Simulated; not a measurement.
Crystal: TcS2.

```xyz
3
Lattice="1.8329 1.0582 5.5416 -1.8329 1.0582 5.5416 0.0000 -2.1165 5.5416" Properties=species:S:1:pos:R:3 pbc="T T T"
Tc    0.0000    0.0000    0.0000
S     0.0000    0.0000    4.1894
S     0.0000    0.0000   12.4353
```

The cell was built by a generator and needn't be a form met in nature.

```yaml
Program: an electronic-structure code
Task: relaxation of cell and atoms
Functional: LDA
Potentials_or_basis: built-in PAW earlier set
Cutoff: "500 eV (not typed: the program's choice for these potentials)"
k_mesh: 9 × 9 × 9
Occupations: fermi-dirac, width 0.05 eV
Spin: no spin polarisation
```

At the start: volume 21.50 Å³/atom.

Question: How do energy, volume and symmetry change on relaxing?

Answer: It ends after 11 steps and the volume is 15.60 Å³/atom (-27.4 %); space group R-3m (No. 166, to 0.05 Å).

The path:
```csv
step,energy change (eV),largest force (eV/Å),volume (Å³)
1,0.0000,1.5248,64.49
2,-0.7669,0.1717,57.74
3,-1.0741,0.6062,52.21
4,-1.2970,0.2660,47.54
5,-1.3244,0.4219,45.01
6,-1.3454,0.1936,46.50
7,-1.3487,0.0756,46.79
8,-1.3491,0.0052,46.75
9,-1.3486,0.0054,46.75
10,-1.3486,0.0001,46.81
11,-1.3486,0.0001,46.81
```

Final structure:
```yaml
crystal:
  lattice:
    - [1.50909, 0.87127, 5.93358]
    - [-1.50909, 0.87127, 5.93358]
    - [0.00000, -1.74255, 5.93358]
  atoms:
    - { symbol: Tc, position: [0.00000, 0.00000, 0.00000] }
    - { symbol: S, position: [0.24233, 0.24233, 0.24233] }
    - { symbol: S, position: [0.75767, 0.75767, 0.75767] }
```

Caveat: the volume moved by over 15 %; the plane-wave basis is chosen anew once the cell has moved, so the energies of steps on either side of that aren't comparable; the PAW data sets come from PBE, with cores solved anew for the run's functional, which leaves a small shift of forces and pressure.

The LDA cell relaxation behind this (3 atoms in its input) needed 39 s (wall time) on 2 threads of Arm Neoverse V1, with a peak memory of 0.4 GiB. The command was `dft run input.yaml --threads 2 --pin off --max-ram 5632MiB --backend cpu --events-out ev --progress --plain --runs-dir out`. The host was shared with other jobs. The program was a development build.
